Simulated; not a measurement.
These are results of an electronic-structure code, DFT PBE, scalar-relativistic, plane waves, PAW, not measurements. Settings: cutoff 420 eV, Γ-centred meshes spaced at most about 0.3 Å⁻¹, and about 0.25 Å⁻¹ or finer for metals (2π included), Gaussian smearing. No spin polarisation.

Energies over the elements count from the elements' standard structures at the same level, with no fitted energy shifts.

Temperature and zero-point effects are left out. The comparison covers the computed candidates alone. An odd number of electrons in the primitive cell allows no gap without spin; a larger cell or a magnetic state could open one. The reference form of S is held partly by dispersion forces, which this level lacks.

A search for Ga₃S₂ gave 5 distinct relaxed structures. Coordination counts S atoms around Ga (those within 1.25 times the shortest such distance or 1.15 times the sum of covalent radii, 1.27 where that leaves under three; a plus sign parts nearer from farther groups; the shortest distance is added where it exceeds 1.18 times the sum of covalent radii; a slash parts the counts of unlike sites). Cells relaxed within their symmetry can be saddle points.

Question: Which structure of Ga₃S₂ came out lowest?

Answer: The one with space group P-6m2 (No. 187), reached from: Co3Ge2 type (P-6m2). It has a = 4.336 Å, c = 6.750 Å, 22.0 Å³/atom, no gap on the mesh. Around Ga on a site of symmetry 3m lie 1 Ga at 2.80 Å, 3 S at 2.87 Å, 3 S at 3.19 Å and 3 Ga at 3.19 Å; Ga on a site of symmetry -6m2 is surrounded by 3 S at 2.50 Å, 6 Ga at 3.19 Å and 2 S at 3.37 Å; around S on its first site lie 6 Ga at 2.87 Å and 2 Ga at 3.37 Å; around S on its second site lie 3 Ga at 2.50 Å and 6 Ga at 3.19 Å. Its energy over the elements is −0.07 eV/atom. A negative formation energy is needed for stability but isn't enough: competing phases decide. An observed structure of this formula, if there is one, may be missing.

```
Ga S
1.0
     4.33567    0.00000    0.00000
    -2.16784    3.75480    0.00000
     0.00000    0.00000    6.74951
Ga S
3 2
Direct
  0.66667 0.33333 0.20723
  0.66667 0.33333 0.79277
  0.00000 0.00000 0.50000
  0.00000 0.00000 0.00000
  0.33333 0.66667 0.50000
```

Question: How much higher is the I4/mmm structure with 20.2 Å³/atom and coordination Ga 2/4+4 from 2.9 Å (reached from: random cell)?

Answer: 70 meV/atom. It has no gap on its mesh.

Question: How much higher is the Pm-3m structure with 25.5 Å³/atom and coordination Ga 2 (reached from: random cell)?

Answer: 0.37 eV/atom. It has no gap on its mesh.

Some types were kept out of the candidates beforehand, so the set may lack a known form.
